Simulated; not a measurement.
YB2C2: reading a single point

```
C Y B
1.0
     3.68571    0.00000    0.00000
     0.00000    3.68571    0.00000
     0.00000    0.00000    7.64154
C Y B
4 2 4
Direct
  0.17300 0.50000 0.25000
  0.50000 0.82700 0.75000
  0.82700 0.50000 0.25000
  0.50000 0.17300 0.75000
  0.00000 0.00000 0.00000
  0.00000 0.00000 0.50000
  0.50000 0.22600 0.25000
  0.22600 0.50000 0.75000
  0.50000 0.77400 0.25000
  0.77400 0.50000 0.75000
```

Method: PBE, no spin polarisation; PAW, plane waves to 420 eV, 9×9×5 Γ-centred mesh, fermi-dirac occupations (width 0.1 eV), atoms fixed.

- Electronic structure: It is a metal, with about 2.6 states/eV a cell as the mean within 0.25 eV of the Fermi level, mostly Y d (43 %), B p (27 %) and C p (23 %).
- Charges: Bader charges in e: Y +1.72, B +0.70, C -1.56. In the mean Y gives up most and C takes most.
- Stress: The pressure is 12.7 GPa (compression positive), so with the atoms held at these fractions the cell would first expand; the forces are large, so a full relaxation may end otherwise. The principal stresses -8.6, 23.4, 23.4 GPa differ, so its shape would change too.
- Formation energy: -0.18 eV an atom against the elements' usual phases (free molecules for gases, crystals otherwise, with no correction for O₂ or N₂), so it is bound against them; other compounds may still compete. Relaxing would lower it.

Origin: a known structure type with other elements, at an estimated volume, so it need not be a known compound. Caveats: atoms or cell far from equilibrium.

Timing: the run behind this (10 atoms in its input) took 3.1 min on one thread (processor not recorded). The program was a development build.
